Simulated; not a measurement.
# Kick test of a cell of CdO

The structure comes from a generated guess, relaxed at this level; another structure or a mixture of phases may lie lower.

Level of theory: DFT PBE, scalar-relativistic, plane waves, PAW. Settings: cutoff 420 eV, Γ-centred mesh 12×12×4 on the computed 8-atom cell, Gaussian smearing of 0.10 eV; no spin polarisation.

The cell below (8 atoms, space group P6_3mc (No. 186)) is relaxed within its symmetry.

```cif
data_structure
_symmetry_space_group_name_H-M 'P 1'
_symmetry_Int_Tables_number 1
_cell_length_a 3.6460
_cell_length_b 3.6460
_cell_length_c 11.7559
_cell_angle_alpha 90.000
_cell_angle_beta 90.000
_cell_angle_gamma 120.000
_cell_volume 135.34
loop_
_atom_site_label
_atom_site_type_symbol
_atom_site_fract_x
_atom_site_fract_y
_atom_site_fract_z
_atom_site_occupancy
Cd1 Cd 0.66667 0.33333 0.84467 1
Cd2 Cd 0.33333 0.66667 0.34467 1
Cd3 Cd 0.00000 0.00000 0.59494 1
Cd4 Cd 0.00000 0.00000 0.09494 1
O1 O 0.66667 0.33333 0.65542 1
O2 O 0.33333 0.66667 0.15542 1
O3 O 0.00000 0.00000 0.40497 1
O4 O 0.00000 0.00000 0.90497 1
```

For the test it was strained at random (σ = 1.5 % a component), the atoms were moved at random (σ = 0.10 Å), and all was relaxed again on a coarse 6×6×2 mesh (in the run’s order of axes) with 0.20 eV smearing, with no symmetry imposed.

Q: Is the structure stable against such a distortion?

A: It returns, within 1 meV/atom of the unmoved cell on that mesh and with the same symmetry when read at 0.1 Å (Cm at 0.01 Å, so small strains and shifts remain). No instability shows in this cell; modes of other wave vectors, which need another repeat, aren't tested.

Wall times with 8 atoms in the input, where recorded: PBE single point, 2.1 s; PBE cell relaxation (2 runs), 24 to 42 s each. They ran on 4 threads of Arm Neoverse V2. Launch command: `dft run input.yaml --threads 4 --pin off --max-ram 8192MiB --backend cpu --events-out ev --progress --plain --runs-dir out`. This isn't a like-for-like benchmark. The hosts were shared, and the program was a development build.
